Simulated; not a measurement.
Method: DFT PBE, scalar-relativistic, plane waves, PAW. Settings: cutoff 420 eV, Γ-centred meshes spaced at most about 0.3 Å⁻¹, and about 0.25 Å⁻¹ or finer for metals (2π included), Gaussian smearing. No spin polarisation.

All energies are static (0 K, no zero-point motion).

Two forms of Hf₂TiN₃ were relaxed alike.

A. Space group P-3m1 (No. 164), trigonal, a = 3.164 Å, c = 7.674 Å. Hf has 6 N at 2.23–2.27 Å, 3 Ti at 3.09 Å and 9 Hf at 3.16–3.26 Å; around Ti lie 6 N at 2.19 Å and 6 Hf at 3.09 Å; around N on a site of symmetry 3m lie 3 Ti at 2.19 Å and 3 Hf at 2.23 Å; N on a site of symmetry -3m is surrounded by 6 Hf at 2.27 Å.

B. Space group P6_3/mmc (No. 194), hexagonal, a = 3.095 Å, c = 16.050 Å. Hf is surrounded by 6 N at 2.25–2.26 Å, 6 Hf at 3.10 Å and 3 Ti at 3.18 Å; around Ti lie 6 N at 2.19 Å, 6 Ti at 3.10 Å and 6 Hf at 3.18 Å; around N on a site of symmetry 3m lie 3 Ti at 2.19 Å and 3 Hf at 2.25 Å; N on a site of symmetry -3m is surrounded by 6 Hf at 2.26 Å.

Question: Which form is favoured at zero pressure, and by what margin per atom?

Answer: A is lower, by 71 meV/atom. A has Hf and Ti ordered on rock salt sites, space group P-3m1 (No. 164), 11.1 Å³/atom and no gap on its mesh; B has space group P6_3/mmc (No. 194), 11.1 Å³/atom and no gap. Both come from invented guesses. Shaken at random and relaxed again, A came back. Shaken at random and relaxed again, B came back. The lowest form computed isn't among them: it has Hf and Ti ordered on rock salt sites, space group I4/mmm (No. 139), 11.2 Å³/atom and lies 7 meV/atom below the best shown. Checks on A: no imaginary mode on a 3×3×1 q mesh.

These runs have no spin–orbit coupling, which can matter for Hf. A magnetic state wasn't ruled out in cells without spin, among them P-3m1.

Some candidate types were left out of the draw beforehand, so a known form may be missing.
